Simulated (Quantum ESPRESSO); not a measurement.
# SiC (P6_3mc): a volume series of phonon spectra, part 4 of 10

Which modes of SiC drive its thermal expansion?

Quantum ESPRESSO 7.5; DFT PBE, scalar-relativistic, plane waves, GBRV ultrasoft pseudopotentials.

So far. Step 3 (Finding the static equilibrium): After the last step pw.x solved the final cell once more on a basis chosen for it, which moves the energy without moving the atoms. Step 4 (Ground state at this cell): On a basis chosen for the relaxed cell the pressure is 0.0060 GPa, small enough for phonons.

## Step 5: Zone-centre response

In a polar crystal the Born charges and ε∞ give the long-range dipole term that a finite supercell misses. They are those of this k-mesh and were not tested on a denser one; where the gap is small they converge slowly, and the LO modes with them.

File ph.in:

```
phonons
&INPUTPH
  prefix = 'x'
  outdir = './tmp'
  fildyn = 'x.dyn'
  tr2_ph = 1.0d-18
  epsil  = .true.
/
0.000000000 0.000000000 0.000000000
```

File scf.in:

```
&CONTROL
  calculation = 'scf'
  prefix      = 'x'
  outdir      = './tmp'
  pseudo_dir  = './pseudo'
  tprnfor     = .true.
  tstress     = .true.
/
&SYSTEM
  ibrav       = 0
  nat         = 4
  ntyp        = 2
  ecutwfc     = 45.0
  ecutrho     = 270.0
  occupations = 'fixed'
  nbnd        = 10
/
&ELECTRONS
  conv_thr         = 1.0d-12
  mixing_beta      = 0.7
  electron_maxstep = 100
/
ATOMIC_SPECIES
 Si     28.0850  Si.upf
 C      12.0110  C.upf
CELL_PARAMETERS angstrom
     3.090798862    0.000000000    0.000000000
    -1.545399431    2.676710332    0.000000000
     0.000000000    0.000000000    5.072371834
ATOMIC_POSITIONS crystal
 Si     0.333333333   0.666666667   0.004583523
 Si     0.666666667   0.333333333   0.504583523
 C      0.333333333   0.666666667   0.380416477
 C      0.666666667   0.333333333   0.880416477
K_POINTS automatic
 12 12 6 0 0 0
```

Launch:

```
> OMP_NUM_THREADS=1 mpirun -n 8 ph.x -nk 8 -in ph.in > ph.out
```

The log of the run:

```text
[banner, memory and clock lines left out]
Program PHONON v.7.5

     ./tmp/x.save/

     IMPORTANT: XC functional enforced from input :
     Exchange-correlation= PBE
                           (   1   4   3   4   0   0   0)
     Any further DFT definition will be discarded
     Please, verify this is what you really want

     G-vector sticks info

     Reading collected, re-writing distributed wavefunctions in ./tmp/

     Number and degeneracy of irreps per q-point
       N         xq(1)         xq(2)         xq(3)   N irreps
       1   0.000000000   0.000000000   0.000000000       8
        1   1   1   1   2   2   2   2

     Calculation of q =    0.0000000   0.0000000   0.0000000

     phonons

     bravais-lattice index     =            0
     lattice parameter (alat)  =       5.8408  a.u.
     unit-cell volume          =     283.1912 (a.u.)^3
     number of atoms/cell      =            4
     number of atomic types    =            2
     kinetic-energy cut-off    =      45.0000  Ry
     charge density cut-off    =     270.0000  Ry
     convergence threshold     =      1.0E-18
     beta                      =       0.7000
     number of iterations used =            4
     Exchange-correlation= PBE
                           (   1   4   3   4   0   0   0)

     celldm(1)=    5.84076  celldm(2)=    0.00000  celldm(3)=    0.00000
     celldm(4)=    0.00000  celldm(5)=    0.00000  celldm(6)=    0.00000

     crystal axes: (cart. coord. in units of alat)
               a(1) = (  1.0000  0.0000  0.0000 )
               a(2) = ( -0.5000  0.8660  0.0000 )
               a(3) = (  0.0000  0.0000  1.6411 )

     reciprocal axes: (cart. coord. in units 2 pi/alat)
               b(1) = (  1.0000  0.5774 -0.0000 )
               b(2) = (  0.0000  1.1547  0.0000 )
               b(3) = (  0.0000 -0.0000  0.6093 )

     Atoms inside the unit cell:

     Cartesian axes

     site n.  atom      mass           positions (alat units)
        1  Si     28.0850   tau(    1) = (   -0.00000    0.57735    0.00752  )
        2  Si     28.0850   tau(    2) = (    0.50000    0.28868    0.82808  )
        3  C      12.0110   tau(    3) = (   -0.00000    0.57735    0.62431  )
        4  C      12.0110   tau(    4) = (    0.50000    0.28868    1.44487  )

     Computing dynamical matrix for
                    q = (   0.0000000   0.0000000   0.0000000 )

     13 Sym.Ops. (with q -> -q+G )

     G cutoff =  233.3153  (  21327 G-vectors)     FFT grid: ( 32, 32, 54)
     G cutoff =  155.5435  (  11585 G-vectors)  smooth grid: ( 25, 25, 48)
     number of k points=    76
                       cart. coord. in units 2pi/alat
        k(    1) = (   0.0000000   0.0000000   0.0000000), wk =   0.0023148
        k(    2) = (   0.0000000   0.0000000   0.1015567), wk =   0.0046296
        k(    3) = (   0.0000000   0.0000000   0.2031133), wk =   0.0046296
        k(    4) = (   0.0000000   0.0000000  -0.3046700), wk =   0.0023148
        k(    5) = (   0.0000000   0.0962250   0.0000000), wk =   0.0138889
        k(    6) = (   0.0000000   0.0962250   0.1015567), wk =   0.0277778
        k(    7) = (   0.0000000   0.0962250   0.2031133), wk =   0.0277778
        k(    8) = (   0.0000000   0.0962250  -0.3046700), wk =   0.0138889
        k(    9) = (   0.0000000   0.1924501   0.0000000), wk =   0.0138889
        k(   10) = (   0.0000000   0.1924501   0.1015567), wk =   0.0277778
        k(   11) = (   0.0000000   0.1924501   0.2031133), wk =   0.0277778
        k(   12) = (   0.0000000   0.1924501  -0.3046700), wk =   0.0138889
        k(   13) = (   0.0000000   0.2886751   0.0000000), wk =   0.0138889
        k(   14) = (   0.0000000   0.2886751   0.1015567), wk =   0.0277778
        k(   15) = (   0.0000000   0.2886751   0.2031133), wk =   0.0277778
        k(   16) = (   0.0000000   0.2886751  -0.3046700), wk =   0.0138889
[...]
k(   69) = (   0.2500000   0.5292377   0.0000000), wk =   0.0277778
        k(   70) = (   0.2500000   0.5292377   0.1015567), wk =   0.0555556
        k(   71) = (   0.2500000   0.5292377   0.2031133), wk =   0.0555556
        k(   72) = (   0.2500000   0.5292377  -0.3046700), wk =   0.0277778
        k(   73) = (   0.3333333   0.5773503   0.0000000), wk =   0.0046296
        k(   74) = (   0.3333333   0.5773503   0.1015567), wk =   0.0092593
        k(   75) = (   0.3333333   0.5773503   0.2031133), wk =   0.0092593
        k(   76) = (   0.3333333   0.5773503  -0.3046700), wk =   0.0046296

     PseudoPot. # 1 for Si read from file:
     ./pseudo/Si.upf
     Pseudo is Ultrasoft + core correction, Zval =  4.0
     Using radial grid of  899 points,  6 beta functions with:
                l(1) =   0
                l(2) =   0
                l(3) =   1
                l(4) =   1
                l(5) =   2
                l(6) =   2
     Q(r) pseudized with  8 coefficients,  rinner =    0.900   0.900   0.900
                                                       0.900   0.900

     PseudoPot. # 2 for C  read from file:
     ./pseudo/C.upf
     Pseudo is Ultrasoft + core correction, Zval =  4.0
     Using radial grid of  721 points,  4 beta functions with:
                l(1) =   0
                l(2) =   0
                l(3) =   1
                l(4) =   1
     Q(r) pseudized with  8 coefficients,  rinner =    1.100   1.100   1.100

     Mode symmetry, C_6v (6mm)  point group:

     Electric field:
     Dielectric constant
     Born effective charges as d Force / d E

     Atomic displacements:
     There are    8 irreducible representations

     Representation     1      1 modes -  To be done

     Representation     2      1 modes -  To be done

     Representation     3      1 modes -  To be done

     Representation     4      1 modes -  To be done

     Representation     5      2 modes -  To be done

     Representation     6      2 modes -  To be done

     Representation     7      2 modes -  To be done

     Representation     8      2 modes -  To be done

     Alpha used in Ewald sum =   2.7000

     Electric Fields Calculation

      thresh= 1.000E-02 alpha_mix =  0.700 |ddv_scf|^2 =  8.981E-08

      thresh= 2.997E-05 alpha_mix =  0.700 |ddv_scf|^2 =  2.322E-09

      thresh= 4.818E-06 alpha_mix =  0.700 |ddv_scf|^2 =  2.688E-10

      thresh= 1.640E-06 alpha_mix =  0.700 |ddv_scf|^2 =  6.183E-11

      thresh= 7.863E-07 alpha_mix =  0.700 |ddv_scf|^2 =  4.095E-13

      thresh= 6.399E-08 alpha_mix =  0.700 |ddv_scf|^2 =  4.958E-15

      thresh= 7.041E-09 alpha_mix =  0.700 |ddv_scf|^2 =  9.656E-17

      thresh= 9.827E-10 alpha_mix =  0.700 |ddv_scf|^2 =  2.648E-18

      thresh= 1.627E-10 alpha_mix =  0.700 |ddv_scf|^2 =  8.081E-20

     End of electric fields calculation

[...]
Ey  (       -0.00000       -2.67176       -0.00000 )
      Ez  (        0.00000        0.00000       -2.86816 )
           atom    4  C     Mean Z*:       -2.73723
      Ex  (       -2.67176       -0.00000        0.00000 )
      Ey  (       -0.00000       -2.67176        0.00000 )
      Ez  (        0.00000       -0.00000       -2.86816 )

          Effective charges Sum: Mean:       -0.00273
             -0.00343       -0.00000        0.00000
             -0.00000       -0.00343        0.00000
              0.00000       -0.00000       -0.00134

          Effective charges (d Force / dE) in cartesian axis with asr applied:
           atom    1  Si    Mean Z*:        2.73654
      E*x (        2.67090        0.00000       -0.00000 )
      E*y (        0.00000        2.67090        0.00000 )
      E*z (       -0.00000       -0.00000        2.86783 )
           atom    2  Si    Mean Z*:        2.73654
      E*x (        2.67090       -0.00000        0.00000 )
      E*y (        0.00000        2.67090       -0.00000 )
      E*z (        0.00000       -0.00000        2.86783 )
           atom    3  C     Mean Z*:       -2.73654
      E*x (       -2.67090       -0.00000       -0.00000 )
      E*y (       -0.00000       -2.67090       -0.00000 )
      E*z (       -0.00000        0.00000       -2.86783 )
           atom    4  C     Mean Z*:       -2.73654
      E*x (       -2.67090       -0.00000        0.00000 )
      E*y (       -0.00000       -2.67090        0.00000 )
      E*z (        0.00000       -0.00000       -2.86783 )

     Representation #   1 mode #   1

     Self-consistent Calculation

      thresh= 1.000E-02 alpha_mix =  0.700 |ddv_scf|^2 =  8.064E-07

      thresh= 8.980E-05 alpha_mix =  0.700 |ddv_scf|^2 =  5.881E-09

      thresh= 7.669E-06 alpha_mix =  0.700 |ddv_scf|^2 =  1.203E-10

      thresh= 1.097E-06 alpha_mix =  0.700 |ddv_scf|^2 =  1.283E-11

      thresh= 3.581E-07 alpha_mix =  0.700 |ddv_scf|^2 =  5.336E-14

      thresh= 2.310E-08 alpha_mix =  0.700 |ddv_scf|^2 =  1.171E-15

      thresh= 3.422E-09 alpha_mix =  0.700 |ddv_scf|^2 =  2.620E-17

[...]
End of self-consistent calculation

     Convergence has been achieved

     Representation #   2 mode #   2

     Self-consistent Calculation

[...]
End of self-consistent calculation

     Convergence has been achieved

     Representation #   3 mode #   3

     Self-consistent Calculation

[...]
End of self-consistent calculation

     Convergence has been achieved

     Representation #   4 mode #   4

     Self-consistent Calculation

[...]
End of self-consistent calculation

     Convergence has been achieved

     Representation #   5 modes #   5   6

     Self-consistent Calculation

[...]
End of self-consistent calculation

     Convergence has been achieved

     Representation #   6 modes #   7   8

     Self-consistent Calculation

[...]
End of self-consistent calculation

     Convergence has been achieved

     Representation #   7 modes #   9  10

     Self-consistent Calculation

[...]
thresh= 4.809E-10 alpha_mix =  0.700 |ddv_scf|^2 =  2.891E-19

     End of self-consistent calculation

     Convergence has been achieved

     Representation #   8 modes #  11  12

     Self-consistent Calculation

      thresh= 1.000E-02 alpha_mix =  0.700 |ddv_scf|^2 =  2.659E-07

      thresh= 5.156E-05 alpha_mix =  0.700 |ddv_scf|^2 =  4.298E-09

      thresh= 6.556E-06 alpha_mix =  0.700 |ddv_scf|^2 =  7.837E-12

      thresh= 2.800E-07 alpha_mix =  0.700 |ddv_scf|^2 =  1.419E-13

      thresh= 3.767E-08 alpha_mix =  0.700 |ddv_scf|^2 =  1.033E-15

      thresh= 3.214E-09 alpha_mix =  0.700 |ddv_scf|^2 =  1.503E-17

      thresh= 3.877E-10 alpha_mix =  0.700 |ddv_scf|^2 =  6.002E-19

     End of self-consistent calculation

     Convergence has been achieved

     Number of q in the star =    1
     List of q in the star:
          1   0.000000000   0.000000000   0.000000000

          Dielectric constant in cartesian axis

          (       6.936634980      -0.000000000       0.000000000 )
          (      -0.000000000       6.936634982       0.000000000 )
          (       0.000000000      -0.000000000       7.298954333 )

          Effective charges (d Force / dE) in cartesian axis without acoustic sum rule applied (asr)

           atom    1  Si    Mean Z*:        2.73586
      Ex  (        2.67005       -0.00000        0.00000 )
      Ey  (       -0.00000        2.67005        0.00000 )
      Ez  (        0.00000        0.00000        2.86749 )
           atom    2  Si    Mean Z*:        2.73586
      Ex  (        2.67005       -0.00000        0.00000 )
      Ey  (       -0.00000        2.67005       -0.00000 )
      Ez  (        0.00000        0.00000        2.86749 )
           atom    3  C     Mean Z*:       -2.73723
      Ex  (       -2.67176       -0.00000       -0.00000 )
      Ey  (       -0.00000       -2.67176       -0.00000 )
      Ez  (        0.00000        0.00000       -2.86816 )
           atom    4  C     Mean Z*:       -2.73723
      Ex  (       -2.67176       -0.00000        0.00000 )
      Ey  (       -0.00000       -2.67176        0.00000 )
      Ez  (        0.00000       -0.00000       -2.86816 )

          Effective charges Sum: Mean:       -0.00273
             -0.00343       -0.00000        0.00000
             -0.00000       -0.00343        0.00000
              0.00000       -0.00000       -0.00134

          Effective charges (d Force / dE) in cartesian axis with asr applied:
           atom    1  Si    Mean Z*:        2.73654
      E*x (        2.67090        0.00000       -0.00000 )
      E*y (        0.00000        2.67090        0.00000 )
      E*z (       -0.00000       -0.00000        2.86783 )
           atom    2  Si    Mean Z*:        2.73654
      E*x (        2.67090       -0.00000        0.00000 )
      E*y (        0.00000        2.67090       -0.00000 )
      E*z (        0.00000       -0.00000        2.86783 )
           atom    3  C     Mean Z*:       -2.73654
      E*x (       -2.67090       -0.00000       -0.00000 )
      E*y (       -0.00000       -2.67090       -0.00000 )
      E*z (       -0.00000        0.00000       -2.86783 )
           atom    4  C     Mean Z*:       -2.73654
      E*x (       -2.67090       -0.00000        0.00000 )
      E*y (       -0.00000       -2.67090        0.00000 )
      E*z (        0.00000       -0.00000       -2.86783 )

     Diagonalizing the dynamical matrix

     q = (    0.000000000   0.000000000   0.000000000 )

 **************************************************************************
     freq (    1) =      -0.142183 [THz] =      -4.742715 [cm-1]
     freq (    2) =      -0.142183 [THz] =      -4.742715 [cm-1]
     freq (    3) =      -0.131663 [THz] =      -4.391792 [cm-1]
     freq (    4) =       7.705484 [THz] =     257.027290 [cm-1]
     freq (    5) =       7.705484 [THz] =     257.027290 [cm-1]
     freq (    6) =      17.546121 [THz] =     585.275606 [cm-1]
     freq (    7) =      22.312897 [THz] =     744.278141 [cm-1]
     freq (    8) =      22.312897 [THz] =     744.278142 [cm-1]
     freq (    9) =      22.513655 [THz] =     750.974680 [cm-1]
     freq (   10) =      23.375800 [THz] =     779.732766 [cm-1]
     freq (   11) =      23.375800 [THz] =     779.732766 [cm-1]
     freq (   12) =      24.492952 [THz] =     816.996946 [cm-1]
 **************************************************************************

     Mode symmetry, C_6v (6mm)  point group:

     freq (   1-   2) =         -4.7  [cm-1]   --> E_1             I+R
     freq (   3-   3) =         -4.4  [cm-1]   --> A_1             I+R
     freq (   4-   5) =        257.0  [cm-1]   --> E_2             R
     freq (   6-   6) =        585.3  [cm-1]   --> B_1
     freq (   7-   8) =        744.3  [cm-1]   --> E_2             R
     freq (   9-   9) =        751.0  [cm-1]   --> A_1             I+R
     freq (  10-  11) =        779.7  [cm-1]   --> E_1             I+R
     freq (  12-  12) =        817.0  [cm-1]   --> B_1
```

Elapsed: 1.7 min, on 8 MPI ranks of Arm Neoverse V2, shared host; 14 min of CPU time.

ε∞:

```
6.94 0.00 0.00
0.00 6.94 0.00
0.00 0.00 7.30
```

Born charge (rows field, columns displacement), before the sum rule (e), principal values of the symmetric part by kind of site:

| atom | atoms with these values | low | middle | high | mean |
| --- | --- | --- | --- | --- | --- |
| Si1 | 2 | 2.67 | 2.67 | 2.87 | 2.74 |
| C3 | 2 | -2.87 | -2.67 | -2.67 | -2.74 |

In full for Si1:

```
2.67 0.00 0.00
0.00 2.67 0.00
0.00 0.00 2.87
```

The Born charges sum to zero within 0.0034 e; the rest is removed before use. Acoustic frequencies in this log differ from zero by the error of the sum rule, which ph.x does not impose.

[end of part 4 of 10]

[Logs are printed without paths, hosts, clocks, repeated set-up lines and the standing remarks that a program may print on its own settings, such as how far it seeks lower states.]

[Hosts, paths, dates, database ids (printed as entryN), source tags and the programs' standing remarks are cut or masked in the printed files.]

[A step with changed settings may run another functional than the one named; its input shows which.]

[Of the runs on displaced cells, only some may be shown.]
